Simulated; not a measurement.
A crystal relaxed with r2SCAN in a plane-wave code has space group P4_2/nmc:1 (No. 137) and a = 3.549 Å, c = 5.429 Å.

| atom | site | x | y | z |
| --- | --- | --- | --- | --- |
| Sn | 2a | 0.5000 | 0.5000 | 0.5000 |
| Xx | 4d | 0.0000 | 0.5000 | 0.6772 |

r2SCAN gives an indirect gap of 1.70 eV, from M to Γ; the least direct gap is 1.83 eV at Γ. The HSE06 gap is indirect, 2.62 eV (M to Γ), below the direct gap of 2.81 eV at Γ. Meshes: r2SCAN 8×8×6, HSE06 4×4×4. r2SCAN's ε∞ is 4.8 along x and y, 4.7 along z.

Task: Which element is Xx?
A. O
B. Te
C. S
D. Se

Result: A. Xx is O: a 6-atom cell of SnO₂ built on tetragonal HfO2 (relaxed group P4_2/nmc). Sn has 8 O at 2.02–2.49 Å; O has 4 Sn at 2.02–2.49 Å.

These are computed values for a spin-unpolarised cell that may be hypothetical; none is a measurement.

No spin-orbit coupling is included; it can move band edges with weight on the heavy atoms by tenths of an eV.

The meshes of the hybrids are coarse, so their gaps aren't converged to the digits shown.

For a response run the program warns that the ground state's bands aren't all converged, so ε∞ carries an extra error.

Time and hardware: 7 timed runs behind this (inputs of 6 atoms) took 4.4 to 37 s of wall time each (median 22 s), on 2 threads of AMD EPYC 7R13 (Zen 3), plus one NVIDIA H100 GPU for 3 of the runs. The hosts were shared, so the times are rough. The program was a development build.
